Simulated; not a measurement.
The elements of this relaxed trial crystal are hidden behind letters.

```
lattice vectors (Å)
   4.3572    0.0000    0.0000
   0.0000    4.3572    0.0000
   0.0000    0.0000    4.3572
fractional positions
X 0.2519 0.7481 0.2519
X 0.7481 0.2519 0.2519
X 0.2519 0.2519 0.7481
X 0.7481 0.7481 0.7481
Z 0.0000 0.0000 0.5000
Z 0.5000 0.0000 0.0000
Z 0.0000 0.5000 0.0000
```

The calculation used an electronic-structure code, DFT PBE, scalar-relativistic, plane waves, PAW. Settings of the last relaxation (7-atom cell): 420 eV, 8×8×8 k points, Gaussian smearing of 0.10 eV, no spin polarisation.

- Space group: P-43m (No. 215)
- Conventional cell: a = 4.357 Å
- Volume per atom: 11.82 Å³
- Density: 2.98 g/cm³
- Formation energy: +0.26 eV/atom
- Gap on the 8×8×8 mesh of the 7-atom cell: 0 eV (a metal)

Energies are uncorrected and count from the elements' standard states at the same level.

Task: X is a p-block element of period 3 and Z is a p-block element of period 2. Which elements are they?

Result: X = Si, Z = C, so the formula is Si4C3. Density times volume gives a mean mass of 2.98 × 11.82/1.6605 = 21.2 u per atom, and this set has 21.2 u. Among the elements that the hints allow, noble gases aside, only these give it. Si has 3 C at 1.89 Å; C has 4 Si at 1.89 Å.

Symmetry constrained the relaxation, so the result can be a saddle point. Another cell of the same search, in P3m1, lies 280 meV/atom lower, so this cell isn't the stable form at this level.

Wall-clock times, where recorded: PBE single point (2 runs, 7 atoms), 9.4 to 9.9 s each; PBE cell relaxation (3 runs, 7 to 14 atoms), 19 s to 3.1 min each. They ran on one thread of Intel Xeon Platinum 8259CL (Skylake/Cascade Lake). This isn't a like-for-like benchmark. The hosts were shared, so the times are rough. The program was a development build.
